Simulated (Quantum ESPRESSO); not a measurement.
# GdO (P-6m2) in Quantum ESPRESSO: further runs, part 2 of 2

Quantum ESPRESSO 7.5. Earlier steps stand in the parts before.

## (4) Single point, PBE+U, collinear spin, antiferromagnetic start

pw.in

```
&CONTROL
  calculation = 'scf'
  prefix = 'pwscf'
  outdir = './tmp'
  pseudo_dir = './pseudo'
  tprnfor = .true.
  tstress = .true.
  disk_io = 'nowf'
/
&SYSTEM
  ibrav = 0
  nat = 4
  ntyp = 4
  ecutwfc = 55
  ecutrho = 440
  nbnd = 36
  occupations = 'smearing'
  smearing = 'gaussian'
  degauss = 0.00367493
  nspin = 2
  starting_magnetization(1) = 0.3889
  starting_magnetization(2) = 0
  starting_magnetization(3) = -0.3889
  starting_magnetization(4) = -0
/
&ELECTRONS
  conv_thr = 1.6d-07
  electron_maxstep = 100
  mixing_beta = 0.7
  mixing_ndim = 20
/
ATOMIC_SPECIES
Gd1  157.2500 Gd.paw.z_18.atompaw.wentzcovitch.v1.2.upf
O1    15.9990 O.pbe-n-kjpaw_psl.0.1.UPF
Gd2  157.2500 Gd.paw.z_18.atompaw.wentzcovitch.v1.2.upf
O2    15.9990 O.pbe-n-kjpaw_psl.0.1.UPF
CELL_PARAMETERS angstrom
   3.1132995800    0.0000000000    0.0000000000
  -3.1132995800    5.3923930400    0.0000000000
   0.0000000000    0.0000000000    3.0384261400
ATOMIC_POSITIONS crystal
Gd1    0.0000000000    0.0000000000    0.0000000000
O1     0.6666666667    0.1666666667    0.5000000000
Gd2    0.0000000000    0.5000000000    0.0000000000
O2     0.6666666667    0.6666666667    0.5000000000
K_POINTS automatic
5 5 4 0 0 0
HUBBARD {atomic}
U Gd1-4f 7.0
U Gd2-4f 7.0
```

Potentials or basis: SSSP 1.3 efficiency PBE.

The run is started by

```sh
OMP_NUM_THREADS=1 mpirun -n 2 pw.x -nk 2 -in pw.in > pw.out
```

pw.out:

```text
This program is part of the open-source Quantum ESPRESSO suite
     for quantum simulation of materials; please cite
         "P. Giannozzi et al., J. Phys.:Condens. Matter 21 395502 (2009);
         "P. Giannozzi et al., J. Phys.:Condens. Matter 29 465901 (2017);
         "P. Giannozzi et al., J. Chem. Phys. 152 154105 (2020);
     in publications or presentations arising from this work. More details at

     file Gd.paw.z_18.atompaw.wentzcovitch.v1.2.upf: wavefunction(s)  6S 0P 5D 0D 4F 0F renormalized
     file O.pbe-n-kjpaw_psl.0.1.UPF: wavefunction(s)  2P renormalized
     file Gd.paw.z_18.atompaw.wentzcovitch.v1.2.upf: wavefunction(s)  6S 0P 5D 0D 4F 0F renormalized
     file O.pbe-n-kjpaw_psl.0.1.UPF: wavefunction(s)  2P renormalized
     Message from routine setup:
     using ibrav=0 with symmetry is DISCOURAGED, use correct ibrav instead

     K-points division:     npool     =       2
     Subspace diagonalization in iterative solution of the eigenvalue problem:
[... 996 lines left out ...]
     total all-electron energy =     -1669.342192 Ry
     estimated scf accuracy    <       0.00000005 Ry
     smearing contrib. (-TS)   =      -0.00001038 Ry
     internal energy E=F+TS    =   -1451.64839704 Ry

     The total energy is F=E-TS. E is the sum of the following terms:
     one-electron contribution =    -120.75294818 Ry
     hartree contribution      =     107.55183543 Ry
     xc contribution           =     -62.98836114 Ry
     ewald contribution        =    -425.19368723 Ry
     Hubbard energy            =       0.03016257 Ry
     one-center paw contrib.   =    -950.29539848 Ry

     total magnetization       =    -0.00 Bohr mag/cell
     absolute magnetization    =    14.78 Bohr mag/cell

     convergence has been achieved in  12 iterations

     Forces acting on atoms (cartesian axes, Ry/au):

     atom    1 type  1   force =     0.00000000   -0.00201818    0.00000000
     atom    2 type  2   force =     0.00000000    0.00166359    0.00000000
     atom    3 type  3   force =     0.00000000   -0.00133291    0.00000000
     atom    4 type  4   force =     0.00000000    0.00168750    0.00000000

     Total force =     0.003386     Total SCF correction =     0.001019
     SCF correction compared to forces is large: reduce conv_thr to get better values

     Computing stress (Cartesian axis) and pressure

          total   stress  (Ry/bohr**3)                   (kbar)     P=      380.09
   0.00265427   0.00000000   0.00000000          390.46        0.00        0.00
   0.00000000   0.00265350   0.00000000            0.00      390.34        0.00
   0.00000000   0.00000000   0.00244370            0.00        0.00      359.48

=------------------------------------------------------------------------------=
   JOB DONE.
=------------------------------------------------------------------------------=
```

Wall time 87 s (2 MPI ranks of Arm Neoverse V2, shared host); peak memory 0.82 GiB.

Results:

```yaml
Free_energy: -19750.6828 eV
Pressure: 38.0 GPa
Largest_force: 0.052 eV/Å
Band_gap_on_the_k_mesh: none (metal or under the smearing width)
Net_moment: 0.00 μB per cell
Absolute_moment: 14.78 μB per cell
Site_moments: Gd +6.95, -6.95; O +0.01, -0.01 μB
Valence_electrons_inside_the_program's_atomic_spheres: Gd 14.14; O 6.34
```

Forces in eV/Å, atoms in the order of the input:
```
Gd   0.000 -0.052  0.000
O    0.000  0.043  0.000
Gd   0.000 -0.034  0.000
O    0.000  0.043  0.000
```

Eigenvalues of the final occupation matrices:
```tsv
site	spin	trace	eigenvalues
Gd1 1 4f	1	7.00	1.00 1.00 1.00 1.00 1.00 1.00 1.00
Gd1 1 4f	2	0.06	0.01 0.01 0.01 0.01 0.01 0.01 0.01
Gd2 3 4f	1	0.06	0.01 0.01 0.01 0.01 0.01 0.01 0.01
Gd2 3 4f	2	7.00	1.00 1.00 1.00 1.00 1.00 1.00 1.00
```

Caveat: the k mesh is coarse (spacing up to 0.52 Å⁻¹), so the values aren't converged; the pressure on the cell as given is tens of GPa; spin-orbit coupling is left out, which moves the levels of the heavy elements.

## (5) Single point, revPBE+U, collinear spin, antiferromagnetic start

pw.in, as its differences from that of step 4:

```diff
@@ -7,3 +7,3 @@
   tstress = .true.
-  disk_io = 'nowf'
+  disk_io = 'low'
 /
@@ -11,2 +11,3 @@
   ibrav = 0
+  celldm(1) = 8
   nat = 4
@@ -16,2 +17,3 @@
   nbnd = 36
+  input_dft = 'revpbe'
   occupations = 'smearing'
@@ -36,6 +38,6 @@
 O2    15.9990 O.pbe-n-kjpaw_psl.0.1.UPF
-CELL_PARAMETERS angstrom
-   3.1132995800    0.0000000000    0.0000000000
-  -3.1132995800    5.3923930400    0.0000000000
-   0.0000000000    0.0000000000    3.0384261400
+CELL_PARAMETERS alat
+  0.7354104437641   0.0000000000000   0.0000000000000
+ -0.7354104437641   1.2737682502423   0.0000000000000
+  0.0000000000000   0.0000000000000   0.7177241568130
 ATOMIC_POSITIONS crystal
```

pp_density.in

```
&INPUTPP
  prefix = 'pwscf'
  outdir = './tmp'
  filplot = 'density.dat'
  plot_num = 0
/
&PLOT
  nfile = 1
  filepp(1) = 'density.dat'
  iflag = 3
  output_format = 6
  fileout = 'density.cube'
/
```

pp_potential.in

```
&INPUTPP
  prefix = 'pwscf'
  outdir = './tmp'
  filplot = 'potential.dat'
  plot_num = 11
/
&PLOT
  nfile = 1
  filepp(1) = 'potential.dat'
  iflag = 3
  output_format = 6
  fileout = 'potential.cube'
/
```

pp_spin.in

```
&INPUTPP
  prefix = 'pwscf'
  outdir = './tmp'
  filplot = 'spin.dat'
  plot_num = 6
/
&PLOT
  nfile = 1
  filepp(1) = 'spin.dat'
  iflag = 3
  output_format = 6
  fileout = 'spin.cube'
/
```

The run is started by

```sh
OMP_NUM_THREADS=1 mpirun -n 2 pw.x -nk 2 -in pw.in > pw.out
OMP_NUM_THREADS=1 mpirun -n 1 pp.x -in pp_density.in > pp_density.out
OMP_NUM_THREADS=1 mpirun -n 1 pp.x -in pp_potential.in > pp_potential.out
OMP_NUM_THREADS=1 mpirun -n 1 pp.x -in pp_spin.in > pp_spin.out
```

Run time: 1.7 min. Hardware: 2 MPI ranks of Arm Neoverse V2, shared host; peak memory 0.82 GiB.

The run converged. Its results:

| Quantity | Value |
| --- | --- |
| Free energy | -19768.4168 eV |
| Pressure | 41.3 GPa |
| Largest force | 0.067 eV/Å |
| Band gap on the k mesh | none (metal or under the smearing width) |
| Net moment | 0.00 μB per cell |
| Absolute moment | 14.81 μB per cell |
| Site moments | Gd +6.95, -6.95; O +0.01, -0.01 μB |
| Valence electrons inside the program's atomic spheres | Gd 14.14; O 6.34 |

Forces in eV/Å, atoms in the order of the input:
```
Gd   0.000 -0.067  0.000
O    0.000  0.056  0.000
Gd   0.000 -0.045  0.000
O    0.000  0.056  0.000
```

Stress tensor (GPa, compression positive):
```
42.16  0.00  0.00
 0.00 42.22  0.00
 0.00  0.00 39.42
```

Levels at points of the mesh, in eV from the Fermi level:
Spin up:
```tsv
k point	band 21	band 22	band 23	band 24	band 25	band 26	band 27	band 28
(0.00, 0.00, 0.00)	-5.39	-4.45	-4.26	-2.62	-1.47	0.98	3.26	3.48
(0.00, 0.00, -0.50)	-6.02	-5.00	-4.98	0.80	1.83	1.90	2.28	2.99
```
Spin down:
| k point | band 21 | band 22 | band 23 | band 24 | band 25 | band 26 | band 27 | band 28 |
| --- | --- | --- | --- | --- | --- | --- | --- | --- |
| (0.00, 0.00, 0.00) | -5.39 | -4.45 | -4.26 | -2.62 | -1.47 | 0.98 | 3.26 | 3.48 |
| (0.00, 0.00, -0.50) | -6.02 | -5.00 | -4.98 | 0.80 | 1.83 | 1.90 | 2.28 | 2.99 |

Eigenvalues of the final occupation matrices:
| site | spin | trace | eigenvalues |
| --- | --- | --- | --- |
| Gd1 1 4f | 1 | 7.00 | 1.00 1.00 1.00 1.00 1.00 1.00 1.00 |
| Gd1 1 4f | 2 | 0.06 | 0.01 0.01 0.01 0.01 0.01 0.01 0.01 |
| Gd2 3 4f | 1 | 0.06 | 0.01 0.01 0.01 0.01 0.01 0.01 0.01 |
| Gd2 3 4f | 2 | 7.00 | 1.00 1.00 1.00 1.00 1.00 1.00 1.00 |

Caveat: the k mesh is coarse (spacing up to 0.52 Å⁻¹), so the values aren't converged; the potentials were made for another functional, which shifts forces and pressure; the pressure on the cell as given is tens of GPa; spin-orbit coupling is left out, which moves the levels of the heavy elements. The state reached can hang on the start; a lower one may exist.

## (6) Single point, RPBE+U, collinear spin, antiferromagnetic start

pw.in, as its differences from that of step 5:

```diff
@@ -7,3 +7,3 @@
   tstress = .true.
-  disk_io = 'low'
+  disk_io = 'nowf'
 /
@@ -11,3 +11,2 @@
   ibrav = 0
-  celldm(1) = 8
   nat = 4
@@ -17,3 +16,3 @@
   nbnd = 36
-  input_dft = 'revpbe'
+  input_dft = 'rpbe'
   occupations = 'smearing'
@@ -38,6 +37,6 @@
 O2    15.9990 O.pbe-n-kjpaw_psl.0.1.UPF
-CELL_PARAMETERS alat
-  0.7354104437641   0.0000000000000   0.0000000000000
- -0.7354104437641   1.2737682502423   0.0000000000000
-  0.0000000000000   0.0000000000000   0.7177241568130
+CELL_PARAMETERS angstrom
+   3.1132995800    0.0000000000    0.0000000000
+  -3.1132995800    5.3923930400    0.0000000000
+   0.0000000000    0.0000000000    3.0384261400
 ATOMIC_POSITIONS crystal
```

Potentials or basis: SSSP 1.3 efficiency PBE.

The run is started by

```sh
OMP_NUM_THREADS=1 mpirun -n 2 pw.x -nk 2 -in pw.in > pw.out
```

Run time: 89 s. Hardware: 2 MPI ranks of Arm Neoverse V2, shared host; peak memory 0.82 GiB.

The run converged. Its results:

* Free energy: -19775.5579 eV
* Pressure: 42.5 GPa
* Largest force: 0.072 eV/Å
* Band gap on the k mesh: none (metal or under the smearing width)
* Net moment: 0.00 μB per cell
* Absolute moment: 14.82 μB per cell
* Site moments: Gd +6.95, -6.95; O +0.01, -0.01 μB
* Valence electrons inside the program's atomic spheres: Gd 14.15; O 6.34

Forces in eV/Å, atoms in the order of the input:
```
Gd   0.000 -0.072  0.000
O    0.000  0.060  0.000
Gd   0.000 -0.050  0.000
O    0.000  0.061  0.000
```

Stress tensor (GPa, compression positive):
```
43.38  0.00  0.00
 0.00 43.48  0.00
 0.00  0.00 40.79
```

Levels at points of the mesh, in eV from the Fermi level:
Spin up:
```tsv
k point	band 21	band 22	band 23	band 24	band 25	band 26	band 27	band 28
(0.00, 0.00, 0.00)	-5.39	-4.45	-4.26	-2.63	-1.45	1.00	3.26	3.48
(0.00, 0.00, -0.50)	-6.02	-5.00	-4.98	0.79	1.84	1.90	2.30	3.00
```
Spin down:
```tsv
k point	band 21	band 22	band 23	band 24	band 25	band 26	band 27	band 28
(0.00, 0.00, 0.00)	-5.39	-4.45	-4.26	-2.63	-1.45	1.00	3.26	3.48
(0.00, 0.00, -0.50)	-6.02	-5.00	-4.98	0.79	1.84	1.90	2.30	3.00
```

Eigenvalues of the final occupation matrices:
```tsv
site	spin	trace	eigenvalues
Gd1 1 4f	1	7.00	1.00 1.00 1.00 1.00 1.00 1.00 1.00
Gd1 1 4f	2	0.06	0.01 0.01 0.01 0.01 0.01 0.01 0.01
Gd2 3 4f	1	0.06	0.01 0.01 0.01 0.01 0.01 0.01 0.01
Gd2 3 4f	2	7.00	1.00 1.00 1.00 1.00 1.00 1.00 1.00
```

Caveat: the k mesh is coarse (spacing up to 0.52 Å⁻¹), so the values aren't converged; the potentials were made for another functional, which shifts forces and pressure; the pressure on the cell as given is tens of GPa; spin-orbit coupling is left out, which moves the levels of the heavy elements.

## (7) Single point, PW91+U, collinear spin, antiferromagnetic start

pw.in, as its differences from that of step 6:

```diff
@@ -16,3 +16,3 @@
   nbnd = 36
-  input_dft = 'rpbe'
+  input_dft = 'XC-000I-000I-109L-134L-000I-000I'
   occupations = 'smearing'
```

Potentials or basis: SSSP 1.3 efficiency PBE.

The run is started by

```sh
OMP_NUM_THREADS=1 mpirun -n 2 pw.x -nk 2 -in pw.in > pw.out
```

pw.out:

```text
This program is part of the open-source Quantum ESPRESSO suite
     for quantum simulation of materials; please cite
         "P. Giannozzi et al., J. Phys.:Condens. Matter 21 395502 (2009);
         "P. Giannozzi et al., J. Phys.:Condens. Matter 29 465901 (2017);
         "P. Giannozzi et al., J. Chem. Phys. 152 154105 (2020);
     in publications or presentations arising from this work. More details at

     file Gd.paw.z_18.atompaw.wentzcovitch.v1.2.upf: wavefunction(s)  6S 0P 5D 0D 4F 0F renormalized
     file O.pbe-n-kjpaw_psl.0.1.UPF: wavefunction(s)  2P renormalized
     file Gd.paw.z_18.atompaw.wentzcovitch.v1.2.upf: wavefunction(s)  6S 0P 5D 0D 4F 0F renormalized
     file O.pbe-n-kjpaw_psl.0.1.UPF: wavefunction(s)  2P renormalized

     IMPORTANT: XC functional enforced from input :
     Exchange-correlation= XC-000I-000I-109L-134L-000I-000I
                           (   0   0 109 134   0   0   0)
     Any further DFT definition will be discarded
     Please, verify this is what you really want

     Message from routine setup:
     using ibrav=0 with symmetry is DISCOURAGED, use correct ibrav instead

     K-points division:     npool     =       2
[... 1007 lines left out ...]
     one-electron contribution =    -120.85915967 Ry
     hartree contribution      =     107.68791870 Ry
     xc contribution           =     -63.27196705 Ry
     ewald contribution        =    -425.19368723 Ry
     Hubbard energy            =       0.03033505 Ry
     one-center paw contrib.   =    -955.46167867 Ry

     total magnetization       =    -0.00 Bohr mag/cell
     absolute magnetization    =    14.78 Bohr mag/cell

     convergence has been achieved in  12 iterations

     Forces acting on atoms (cartesian axes, Ry/au):

     atom    1 type  1   force =     0.00000000   -0.00195701    0.00000000
     atom    2 type  2   force =     0.00000000    0.00156252    0.00000000
     atom    3 type  3   force =     0.00000000   -0.00119402    0.00000000
     atom    4 type  4   force =     0.00000000    0.00158851    0.00000000

     Total force =     0.003197     Total SCF correction =     0.001065
     SCF correction compared to forces is large: reduce conv_thr to get better values

     Computing stress (Cartesian axis) and pressure

          total   stress  (Ry/bohr**3)                   (kbar)     P=      375.24
   0.00262302   0.00000000   0.00000000          385.86        0.00        0.00
   0.00000000   0.00262107   0.00000000            0.00      385.57        0.00
   0.00000000   0.00000000   0.00240851            0.00        0.00      354.30

=------------------------------------------------------------------------------=
   JOB DONE.
=------------------------------------------------------------------------------=
```

It took 90 s on 2 MPI ranks of Arm Neoverse V2, shared host; peak memory 0.82 GiB.

Results:

- Free energy: -19824.4235 eV
- Pressure: 37.5 GPa
- Largest force: 0.050 eV/Å
- Band gap on the k mesh: none (metal or under the smearing width)
- Net moment: 0.00 μB per cell
- Absolute moment: 14.78 μB per cell
- Site moments: Gd +6.95, -6.95; O +0.01, -0.01 μB
- Valence electrons inside the program's atomic spheres: Gd 14.14; O 6.34

Forces on the atoms (eV/Å):
```
Gd   0.000 -0.050  0.000
O    0.000  0.040  0.000
Gd   0.000 -0.031  0.000
O    0.000  0.041  0.000
```

Levels at points of the mesh, in eV from the Fermi level:
Spin up:
```
            k point  band 21  band 22  band 23  band 24  band 25  band 26  band 27  band 28
 (0.00, 0.00, 0.00)    -5.42    -4.48    -4.29    -2.62    -1.53     0.94     3.18     3.40
(0.00, 0.00, -0.50)    -6.05    -5.03    -5.01     0.79     1.78     1.87     2.21     2.94
```
Spin down:
```
            k point  band 20  band 21  band 22  band 23  band 24  band 25  band 26  band 27  band 28  band 29
 (0.00, 0.00, 0.00)    -5.43    -5.42    -4.48    -4.29    -2.62    -1.53     0.94     3.18     3.40     3.55
(0.00, 0.00, -0.50)    -6.31    -6.05    -5.03    -5.01     0.79     1.78     1.87     2.21     2.93     3.44
```

Eigenvalues of the final occupation matrices:
```csv
site,spin,trace,eigenvalues
Gd1 1 4f,1,7.00,1.00 1.00 1.00 1.00 1.00 1.00 1.00
Gd1 1 4f,2,0.06,0.01 0.01 0.01 0.01 0.01 0.01 0.01
Gd2 3 4f,1,0.06,0.01 0.01 0.01 0.01 0.01 0.01 0.01
Gd2 3 4f,2,7.00,1.00 1.00 1.00 1.00 1.00 1.00 1.00
```

Caveat: the k mesh is coarse (spacing up to 0.52 Å⁻¹), so the values aren't converged; the potentials were made for another functional, which shifts forces and pressure; the pressure on the cell as given is tens of GPa; spin-orbit coupling is left out, which moves the levels of the heavy elements.

## (8) Summary

```tsv
level	form of the LDA correlation	gap on the mesh (eV)	pressure (GPa)	moment (μB)	largest force (eV/Å)
LDA+U	PZ81	none	24.0	0.00	0.02
PBEsol+U	-	none	29.7	0.00	0.03
PBE+U	-	none	38.0	0.00	0.05
revPBE+U	-	none	41.3	0.00	0.07
RPBE+U	-	none	42.5	0.00	0.07
PW91+U	-	none	37.5	0.00	0.05
```

Alike in all rows: task single point; potentials or basis SSSP 1.3 efficiency PBE; spin collinear, antiferromagnetic start; Gd f U = 7 eV; cell as given; k mesh 5 × 5 × 4; cutoff (eV) 748; smearing gaussian 0.05 eV; the mesh is coarse, so values aren't converged.

Caveats: all runs use coarse meshes; spin-orbit coupling is left out, which moves the levels of the heavy elements; the potentials were made for another functional, which shifts forces and pressure (some runs); the pressure on the cell as given is tens of GPa (some runs).

Absolute energies hang on the potentials; compare differences alone.
